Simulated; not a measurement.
All numbers below come from DFT PBE, scalar-relativistic, plane waves, PAW. All cells share a 420 eV cutoff and Γ-centred k meshes spaced at most about 0.3 Å⁻¹ (about 0.25 or finer for metals, 2π included). No spin polarisation.

All energies are static (0 K, no zero-point motion).

Compare these two cells of In2SnTe2, each relaxed at this level.

A.

```
CELL_PARAMETERS angstrom
3.29884 -2.73901 0.00000
3.29884 2.73901 0.00000
-0.21556 0.00000 8.80316
ATOMIC_POSITIONS crystal
In 0.39743 0.39743 0.18711
In 0.60257 0.60257 0.81289
Sn 0.00000 0.00000 0.00000
Te 0.20497 0.20497 0.66649
Te 0.79503 0.79503 0.33351
```

B.

```
CELL_PARAMETERS angstrom
4.47383 0.00000 0.00000
-2.23692 3.87445 0.00000
0.00000 0.00000 9.80979
ATOMIC_POSITIONS crystal
In 0.66667 0.33333 0.61966
In 0.33333 0.66667 0.38034
Sn 0.00000 0.00000 0.00000
Te 0.66667 0.33333 0.19104
Te 0.33333 0.66667 0.80896
```

Question: Which would you expect to be lower, and how large is the difference?

Answer: B is lower, by 124 meV/atom. A has space group C2/m (No. 12), 31.8 Å³/atom and no gap on its mesh; B has space group P-3m1 (No. 164), 34.0 Å³/atom and no gap. Counting Te atoms around In and Sn (those within 1.25 times the shortest such distance or 1.15 times the sum of covalent radii), A has In 3, Sn 2 and B has In 3, Sn 6. In A, In has 1 Te at 2.89 Å, 1 Sn at 3.06 Å, 2 Te at 3.11 Å, 2 Sn at 3.28 Å and 1 In at 3.59 Å; around Sn lie 2 In at 3.06 Å, 2 Te at 3.26 Å and 4 In at 3.28 Å; Te is surrounded by 1 In at 2.89 Å, 2 In at 3.11 Å and 1 Sn at 3.26 Å. In B, In is surrounded by 3 Te at 3.18 Å and 3 In at 3.49 Å; around Sn lie 6 Te at 3.19 Å; Te has 3 In at 3.18 Å and 3 Sn at 3.19 Å. Both come from invented guesses.

Weakly bound directions are ill-defined at this level, which has no dispersion term (C2/m), and this can change margins and order among such cells. These runs have no spin–orbit coupling, which can matter for Te. Cells relaxed within their symmetry can be saddle points.
